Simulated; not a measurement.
**CeSi2, relaxed from a MoSi2-type start to space group Fmmm (read at 0.02 Å)**

The computed numbers are results of PBE+U (U_eff = 5 eV on Ce 4f), scalar-relativistic (collinear spin) in a plane-wave PAW code at 420 eV, Γ-centred 12×12×12 mesh, 0.05 eV Gaussian smearing. The datasets are the program's generated set soft_2.

```
Ce Si
1.0
    -1.78945    1.78945    5.26417
     1.78945   -1.78945    5.26417
     1.67137    1.67137   -5.26417
Ce Si
1 2
Direct
  0.00000 0.00000 0.00000
  0.29231 0.29231 0.00000
  0.70769 0.70769 0.00000
```

The start was a prototype's sites filled with these elements. The Crystallography Open Database lists the compound in space group I41/amd, so this is a trial structure.

Magnetic state: ferromagnetic, site spin moments Ce 1.10 μB.

The cell is relaxed to zero pressure at this level.

Path: Γ–Y–C0 | A0–Z–B0 | D0–T–G0 | H0–Y, with Γ = (0.000, 0.000, 0.000), Y = (0.500, -0.500, 0.000), C0 = (0.500, -0.500, 0.082), A0 = (0.500, 0.500, -0.082), Z = (0.500, 0.500, -0.500), B0 = (0.979, 0.021, -0.500), D0 = (0.021, -0.021, 0.500), T = (0.000, 0.000, 0.500), G0 = (0.092, 0.092, 0.408), H0 = (0.908, -0.092, -0.408) in reciprocal vectors of the calculation's cell.

Task: Is it a metal or an insulator, and if it has a gap, where are the band edges on this path?

Result: A metal: bands cross the Fermi level.

Levels between -3 and 5 eV from the Fermi level at the path's named points:
```tsv
point	spin	below E_F (eV)	above E_F (eV)
Γ	up	-2.97 -2.28 -1.61 -0.87 -0.68	1.24 2.33 2.84 2.85 2.93 3.08 3.38 3.87 4.11
Γ	down	-2.72 -1.58 -0.68 -0.15	1.30 2.52 3.30 3.42 3.51 3.52 3.70 4.06 4.16 4.40
Y	up	-2.81 -2.56 -1.23	0.23 2.19 2.79 2.82 3.02 3.15 3.37 3.38 3.39 3.39
Y	down	-2.77 -1.12	0.28 2.29 3.12 3.23 3.36 3.57 3.72 3.74 3.80 3.88 4.29
C0 and A0	up	-2.80 -2.47 -1.08 -0.09	1.33 2.75 2.99 3.06 3.29 3.37 3.39 3.70 4.00
C0 and A0	down	-2.69 -0.97 -0.01	1.43 3.31 3.45 3.58 3.64 3.70 3.74 4.09 4.17 4.31
Z	up	-2.47 -1.35 -1.10 -0.67 -0.17	1.00 2.10 2.18 2.86 2.87 2.87 2.92 3.09 3.15 3.72 4.22
Z	down	-1.15 -1.02 -0.45 -0.16	1.09 2.29 2.44 2.92 3.22 3.41 3.44 3.49 3.73 4.01 4.34 4.61
B0 and D0	up	-2.72 -2.40 -1.00	0.42 1.61 2.41 2.71 2.85 2.98 3.12 3.39 3.54 3.58
B0 and D0	down	-2.62 -0.76	0.49 1.77 2.53 2.85 3.37 3.55 3.60 3.74 3.85 3.95 4.20
T	up	-2.72 -2.40 -1.01	0.45 1.73 2.30 2.69 2.85 2.98 3.11 3.39 3.53 3.57
T	down	-2.62 -0.77	0.51 1.91 2.38 2.81 3.38 3.55 3.60 3.74 3.85 3.95 4.20
G0 and H0	up	-2.60 -2.43 -0.82	0.10 1.18 2.62 2.77 2.98 3.11 3.19 3.39 3.69 3.70
G0 and H0	down	-2.50 -0.60	0.15 1.33 2.75 3.28 3.45 3.55 3.60 3.74 3.95 4.01 4.20
```

With a Hubbard U or exact exchange the result depends on the state in which the open shell ends, and a lower one can't be excluded. Scalar-relativistic only: spin–orbit splittings of the heavy atoms' levels are missing. Site moments are of spin, integrated over atomic spheres. Outside insulating oxides and halides a U of this size tends to overlocalise the f electrons and swell the cell by several per cent or more; the magnetism that it makes in a metal isn't a prediction either. The moments were started parallel, and the real magnetic order may be another.

The state of the open shells isn't shown to be the lowest, and forces and pressures are less sure for it.

The run behind this (3 atoms in its input, 2 SCF iterations) took 1.7 min on 2 threads of Arm Neoverse V1, with a peak memory of 2.2 GiB. Command: `dft run input.yaml --threads 2 --pin off --max-ram 2662MiB --backend cpu --events-out ev --progress --plain --runs-dir out`. The host was shared, and the program was a development build.
